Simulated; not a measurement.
**CdPtF6 single point**

Input file of the program:

```yaml
crystal:
  lattice:
    - [2.604828, 4.511688, 0.0]
    - [-2.604828, 4.511688, 0.0]
    - [0.0, -3.007792, 4.81911]
  atoms:
    - { symbol: Pt, position: [0.0, 0.0, 0.0] }
    - { symbol: F, position: [0.234, 0.644, 0.745] }
    - { symbol: F, position: [0.867, 0.234, 0.745] }
    - { symbol: F, position: [0.644, 0.867, 0.745] }
    - { symbol: F, position: [0.766, 0.356, 0.255] }
    - { symbol: F, position: [0.133, 0.766, 0.255] }
    - { symbol: F, position: [0.356, 0.133, 0.255] }
    - { symbol: Cd, position: [0.5, 0.5, 0.5] }
  symmetry: { tolerance: 0.0003 }
kpoints:
  mp_grid: { grid: [6, 6, 6], shift: [0, 0, 0] }
  band_path:
    path:
      - [0.0, 0.0, 0.0]
      - [0.0, 0.0, -0.5]
      - [0.26840843, -0.26840843, -0.5]
      - [0.46318313, -0.26840843, -0.23159157]
      - [0.0, -0.5, 0.0]
      - [0.0, 0.0, 0.0]
      - [0.36579578, -0.36579578, 0.0]
      - [0.36579578, -0.26840843, -0.36579578]
      - [0.5, 0.0, -0.5]
      - [0.0, 0.0, 0.0]
    npoints: 6
magnetization:
  spin_polarized: false
scf:
  occupations: { method: fermi_dirac }
  lower_state_search: "off"
  max_iter: 200
hamiltonian:
  pseudopotentials: { kind: paw }
  xc: pbesol
total_charge: 1
basis:
  ecutwfc: 420
  fft_grid_basis: typed
output:
  forces: true
  stress: true
  eigenvalues: true
  bader: true
  populations: true
  elf: true
  write_potential: true
  volumetric_format: npy
  dos:
    e_range: [-12, 8]
    de: 0.05
    projected: { site_lists: { Cd: [Cd], F: [F], Pt: [Pt] } }
checkpoint:
  read: saved_state
```

The saved state is an earlier solution for the same cell, perhaps on another mesh. 

Parts of the output:

```
Free energy (F): -25370.3568 eV
Harris-Foulkes:  -25370.3568 eV  (|F-HF|=1.35e-8)
Internal energy: -25370.1263 eV  (E = F + TS)
E sigma→0 (E₀):  -25370.2415 eV
Entropy (-TS):   -0.2305 eV (-28.815 meV/atom)
Fermi energy:    3.6449 eV
--- Per-component energies (eV) ---
  E_band       = -1223.9565
  E_kinetic    = 2347.4033
  E_local      = -10572.1377  (includes V_loc(G=0)·N_el)
  E_nonlocal   = 682.3857
  E_hartree    = 4322.8404
  E_xc         = -889.7790
  E_vxc        = -1108.4637  (∫ρ·V_xc dr)
  E_paw        = -14487.3593  (= ΣΔE_a)
  E_vpaw       = -1218.8277  (= ΣTr[D̂ρ^β])
  E_aug_tail   = 0.0124  (compensation charges beyond the density's cutoff)
  E_ewald      = -6774.3755
  E_core_change = 0.8836  (= ΣΔE_core)
  E_smearing   = -0.2305  (= −TS)
  E_deformation_potential = 12.1939  (in the stress; not in F)
--- Stress (GPa, compression-positive) ---
        3.0010       0.0000       0.0000
        0.0000       3.0010       0.0000
        0.0000       0.0000      -1.3758
  P = ⅓ Tr σ = 1.5421 GPa (15.421 kbar)
--- Bader charges: 8 sites ---
  site symbol  charge [e]  shift [e]
     0     Pt      2.1411     0.0031
     1      F     -0.4693     0.0008
     2      F     -0.4693     0.0008
     3      F     -0.4693     0.0008
     4      F     -0.4693     0.0008
     5      F     -0.4693     0.0008
     6      F     -0.4693     0.0008
     7     Cd      1.6745     0.0020
```

Origin: a known structure type with other elements, at an estimated volume, so it need not be a known compound. Caveats: many states at the Fermi level without spin polarisation, so a magnetic state may lie lower; atoms or cell far from equilibrium; charged cell with a uniform background.

Timing: the run behind this (8 atoms in its input) took 86 s on one thread (processor not recorded). The program was a development build.
